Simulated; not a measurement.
Computed with DFT PBE, scalar-relativistic, plane waves, PAW. All cells share a 420 eV cutoff and Γ-centred k meshes spaced at most about 0.3 Å⁻¹ (about 0.25 or finer for metals, 2π included). No spin polarisation.

These are static total energies at zero pressure.

Compare these two cells of SiF5, each relaxed at this level.

1.

```yaml
crystal:
  lattice:
    - [8.22614, 0.00000, 0.00000]
    - [-4.11307, 7.12404, 0.00000]
    - [0.00000, 0.00000, 5.02359]
  atoms:
    - { symbol: Si, position: [0.66667, 0.33333, 0.45007] }
    - { symbol: Si, position: [0.33333, 0.66667, 0.54993] }
    - { symbol: F, position: [0.77111, 0.22889, 0.55316] }
    - { symbol: F, position: [0.45779, 0.22889, 0.55316] }
    - { symbol: F, position: [0.77111, 0.54221, 0.55316] }
    - { symbol: F, position: [0.66667, 0.33333, 0.13557] }
    - { symbol: F, position: [0.00000, 0.00000, 0.14080] }
    - { symbol: F, position: [0.00000, 0.00000, 0.85920] }
    - { symbol: F, position: [0.22889, 0.45779, 0.44684] }
    - { symbol: F, position: [0.22889, 0.77111, 0.44684] }
    - { symbol: F, position: [0.54221, 0.77111, 0.44684] }
    - { symbol: F, position: [0.33333, 0.66667, 0.86443] }
```

2.

```yaml
crystal:
  lattice:
    - [-3.71858, 3.71858, 1.81227]
    - [3.71858, -3.71858, 1.81227]
    - [3.71858, 3.71858, -1.81227]
  atoms:
    - { symbol: Si, position: [0.00000, 0.00000, 0.00000] }
    - { symbol: F, position: [0.91701, 0.20683, 0.12384] }
    - { symbol: F, position: [0.79317, 0.91701, 0.71018] }
    - { symbol: F, position: [0.08299, 0.79317, 0.87616] }
    - { symbol: F, position: [0.20683, 0.08299, 0.28982] }
    - { symbol: F, position: [0.50000, 0.50000, 0.00000] }
```

Problem. Which form is favoured at zero pressure, and by what margin per atom?

Solution. Cell 1 is lower, by 208 meV/atom. Cell 1 has space group P-3m1 (No. 164), 24.5 Å³/atom and a gap of 3.43 eV on its mesh; cell 2 has space group I4/m (No. 87), 16.7 Å³/atom and no gap. Counting F atoms around Si (those within 1.25 times the shortest such distance or 1.15 times the sum of covalent radii; a plus sign parts nearer from farther groups), cell 1 has Si 4 and cell 2 has Si 4+2. Cell 1 holds F–F pairs (shortest 1.41 Å); in cell 2 the shortest F–F distance is 2.34 Å. In cell 1, around Si lie 4 F at 1.58 Å; F on a site of symmetry m has 1 Si at 1.58 Å; around F on a site of symmetry 3m lies 1 Si at 1.58 Å; 1 more site not described. In cell 2, around Si lie 4 F at 1.66 Å and 2 F at 1.81 Å; around F on a site of symmetry m lies 1 Si at 1.66 Å; F on a site of symmetry 4/m has 2 Si at 1.81 Å. Both come from invented guesses.

Weakly bound directions are ill-defined at this level, which has no dispersion term (P-3m1, I4/m), and this can change margins and order among such cells. Kohn–Sham gaps at this level usually fall short of measured ones. In I4/m an odd number of electrons in the primitive cell allows no gap without spin; a larger cell or a magnetic state could open one. A magnetic state wasn't ruled out in cells without spin, among them I4/m. Cells relaxed within their symmetry can be saddle points.
